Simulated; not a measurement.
Input

```yaml
crystal:
  lattice:
    - [4.2715452147, 0.0, 0.0]
    - [-2.1357726073, 3.6992666694, 0.0]
    - [0.0, 0.0, 6.9994882487]
  atoms:
    - { symbol: Sr, position: [0.3333333333, 0.6666666667, 0.25] }
    - { symbol: Sr, position: [0.6666666667, 0.3333333333, 0.75] }
hamiltonian:
  xc: pbe
  pseudopotentials:
    kind: paw_fr
    paw:
      Sr: "pseudopotentials/Sr.paw"
basis:
  ecutwfc: 420
  fft_grid_basis: typed
kpoints:
  mp_grid: { grid: [9, 9, 5], shift: [0, 0, 0] }
magnetization:
  noncollinear: true
  spin_orbit: true
scf:
  occupations: { method: fermi_dirac, width: 0.1 }
```

and its output:

```
Engine: dft, x86_64-unknown-linux-gnu
Pseudopotentials: kind: paw_fr
Pseudopotential: Sr, paw_fr, valence charge 10, recommended cutoff 420 eV (normal) 
Functional definition: PBE
  parameter kappa = 0.804
  parameter beta = 0.06672455060314922
  exchange = pbe_x(kappa = kappa, mu = beta*pi^2/3)
  correlation = pbe_c(beta = beta)
non-collinear run that drives no moment, with spin-orbit: no starting moment large enough to seed its density (crystal.atoms[].spin), no starting occupations that ask for one, no magnetisation constraint and no magnetic field, so the semilocal B_xc is pinned to zero
Crystal: 2 atoms, lattice volume = 110.603 Å³
Basis set: ecut = 420 eV, 2177 PW (Γ)
Bands: 28, of which v1, the nominal top of the filled ones, is band 20 counted from 1 (19 counted from 0)
Symmetry: 24 space group operations + 24 with time reversal
Magnetic group: BNS 194.264 (UNI 1494), of the structure as read, at distance tolerance 4.8e-5 Å
k-points: 36 of 405
Projection manifold: j_resolved (fully-relativistic pseudo-atomic orbitals)
Non-local potential: Sr, projectors of the file, l = 0: 3, l = 1: 4, l = 2: 4
PAW form: soft (Blöchl's): semilocal exchange-correlation on the pseudo side does not see the compensation charge
PAW one-centre angular grid: Sr, 110 points (default); XC on 64 Gauss nodes
Initial density: superposition of atomic densities (chi_scale 0.1, normalization cell)
Initial wavefunctions: pseudopotential atomic-orbital guess
Functional: x = pbe(κ = 0.804, μ = 0.2195149727645171), c = pbe(β = 0.06672455060314922)
SCF iter   1: F=—  HF=-7089.685342 eV  |F-HF|=—  |Δ(HF+E_count)|=         —  Δρ=4.90e-3  dr2=2.91e-2  dr2_m=0.00e0 (ungated)  ethr=3.10e-3  |M|=0.00e0 ∫|m|=0.00e0 μB  |m|>n=0.0e0 m-floor=0.0e0 τ_xc=0.0e0  β_m=0.30  ⟨swp⟩=10.8  Hψ=7570  notcnv=0  defer=26
automatic band count: the SCF goes on with 36 bands, as 28 were too few: the levels above may hold too much charge
spin=Noncollinear: Kerker preconditioning applied to the charge; magnetization (m_x, m_y, m_z) channels mix plain (no charge-response kernel on spin).
SCF iter   2: F=—  HF=-7089.693293 eV  |F-HF|=—  |Δ(HF+E_count)|=   7.95e-3  Δρ=3.89e-3  dr2=1.92e-2  dr2_m=0.00e0 (ungated)  ethr=1.45e-4  |M|=0.00e0 ∫|m|=0.00e0 μB  |m|>n=0.0e0 m-floor=0.0e0 τ_xc=0.0e0  β_m=0.56  ⟨swp⟩=1.7  Hψ=840  notcnv=0  defer=44
SCF iter   3: F=—  HF=-7089.701545 eV  |F-HF|=—  |Δ(HF+E_count)|=   8.25e-3  Δρ=9.01e-4  dr2=2.01e-3  dr2_m=0.00e0 (ungated)  ethr=9.59e-5  |M|=0.00e0 ∫|m|=0.00e0 μB  |m|>n=0.0e0 m-floor=0.0e0 τ_xc=0.0e0  β_m=0.82  ⟨swp⟩=2.1  Hψ=701  notcnv=0  defer=44
SCF iter   4: F=—  HF=-7089.701517 eV  |F-HF|=—  |Δ(HF+E_count)|=   2.76e-5  Δρ=3.85e-4  dr2=1.89e-4  dr2_m=0.00e0 (ungated)  ethr=1.01e-5  |M|=0.00e0 ∫|m|=0.00e0 μB  |m|>n=0.0e0 m-floor=0.0e0 τ_xc=0.0e0  β_m=0.91  ⟨swp⟩=1.4  Hψ=667  notcnv=0  defer=44
SCF iter   5: F=—  HF=-7089.701471 eV  |F-HF|=—  |Δ(HF+E_count)|=   4.61e-5  Δρ=4.52e-5  dr2=4.09e-6  dr2_m=0.00e0 (ungated)  ethr=9.44e-7  |M|=0.00e0 ∫|m|=0.00e0 μB  |m|>n=0.0e0 m-floor=0.0e0 τ_xc=0.0e0  β_m=0.96  ⟨swp⟩=2.1  Hψ=690  notcnv=0  defer=44
SCF iter   6: F=—  HF=-7089.701335 eV  |F-HF|=—  |Δ(HF+E_count)|=   1.36e-4  Δρ=1.89e-5  dr2=3.44e-7  dr2_m=0.00e0 (ungated)  ethr=2.05e-8  |M|=0.00e0 ∫|m|=0.00e0 μB  |m|>n=0.0e0 m-floor=0.0e0 τ_xc=0.0e0  β_m=0.95  ⟨swp⟩=2.1  Hψ=968  notcnv=0  defer=44
SCF iter   7: F=-7089.701335 eV  HF=-7089.701335 eV  |F-HF|=3.05e-9  |Δ(HF+E_count)|=   5.41e-8  Δρ=4.23e-6  dr2=2.80e-8  dr2_m=0.00e0 (ungated)  ethr=5.00e-10  |M|=0.00e0 ∫|m|=0.00e0 μB  |m|>n=0.0e0 m-floor=0.0e0 τ_xc=0.0e0  ⟨swp⟩=3.0  Hψ=1312  notcnv=0
SCF 1 converged in 7 iterations: F = -7089.701335 eV  dr2 = 2.80e-8
SCF converged after 7 iterations
Magnetization: |M| = 0.0000 μB,  M = (+0.0000, +0.0000, +0.0000) μB
Absolute magnetization: 0.0000 μB (∫|m|)
  site 0: m = (+0.0000, +0.0000, +0.0000) μB, |m| = 0.0000 μB  (R = 1.76 Å)
  site 1: m = (+0.0000, +0.0000, +0.0000) μB, |m| = 0.0000 μB  (R = 1.76 Å)
Free energy (F): -7089.701335 eV
Harris-Foulkes:  -7089.701335 eV  (|F-HF|=3.05e-9)
Internal energy: -7089.606536 eV  (E = F + TS)
E sigma→0 (E₀):  -7089.653936 eV
Entropy (-TS):   -0.094799 eV (-47.400 meV/atom)
Fermi energy:    5.016649 eV
--- Per-component energies (eV) ---
  E_band       = -273.411044
  E_kinetic    = 482.912474
  E_local      = -1545.225455  (includes V_loc(G=0)·N_el)
  E_nonlocal   = 405.769166
  E_hartree    = 391.560824
  E_xc         = -342.352979
  E_vxc        = -318.422706  (∫ρ·V_xc dr)
  E_paw        = -5390.674788  (= ΣΔE_a)
  E_vpaw       = -81.568899  (= ΣTr[D̂ρ^β])
  E_aug_tail   = -0.000002  (compensation charges beyond the density's cutoff)
  E_ewald      = -1091.595775
  E_smearing   = -0.094799  (= −TS)
  E_closure    = -0.000000  (closes the sum)
  Σ components = -7089.701335   (vs F -7089.701335, Δ=0.00e0)
```

Launched by

```sh
dft run input.yaml --threads 1 --pin off --max-ram 3584MiB --backend cpu --events-out ev --progress --plain --runs-dir out
```

On 1 thread of Intel(R) Xeon(R) Platinum 8259CL CPU @ 2.50GHz (Skylake/Cascade Lake) (shared host) this took about 26 s of wall time and 21 s of CPU time.
